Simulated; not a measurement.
**BiPd, a slab in vacuum**

```xyz
4
Lattice="5.7664 0.0000 0.0000 -0.0850 4.3157 0.0000 0.0000 0.0000 19.3054" Properties=species:S:1:pos:R:3 pbc="T T T"
Bi    1.4628    1.1169    8.5000
Bi    4.3614    1.1355   10.8054
Pd    0.0299    3.3116    9.6818
Pd    2.9263    3.3297    9.7258
```

Method: PBE, dipole correction along c with an applied field of 0.112 V/Å, collinear spin; PAW, plane waves to 420 eV, 3×4×1 (shifted by 0, 0.5, 0 steps) mesh, gaussian occupations (width 0.0158 eV), atoms fixed.

The state carries no moments; the state need not be the lowest.

Task: Which atom feels the largest force, and which way?

Result: The largest is on Bi1: 0.75 eV/Å, components (0.11, 0.15, 0.73). It makes 79° with the line to a nearest neighbour, Pd3 at 2.78 Å.

Task: Describe some of the short contacts.

Result: Bi–Pd at 2.74 Å: least valence density 0.37 e/Å³ and ELF 0.32 there. Pd–Pd at 2.87 Å: least valence density 0.26 e/Å³ and ELF 0.23 there. These are pseudo-fields; inside the PAW spheres they differ from the all-electron ones.

Task: Metal or insulator?

Result: It is a metal, with about 3 states/eV a cell as the mean within 0.25 eV of the Fermi level, mostly Bi p (70 %) and Pd d (27 %).

Task: Which element gives electrons and which takes them?

Result: Bader charges in e: Bi +0.36 to +0.42, Pd -0.39. In the mean Bi gives up most and Pd takes most.

Origin: a slab in vacuum, so it need not be a known compound. Caveats: the exchange-correlation potential is rough where the density is thin; the k mesh is coarse if the cell is a metal; stress is the mean over slab and vacuum.

Time and hardware: the run behind this (4 atoms in its input) took 68 s on one thread (processor not recorded). The program was a development build.
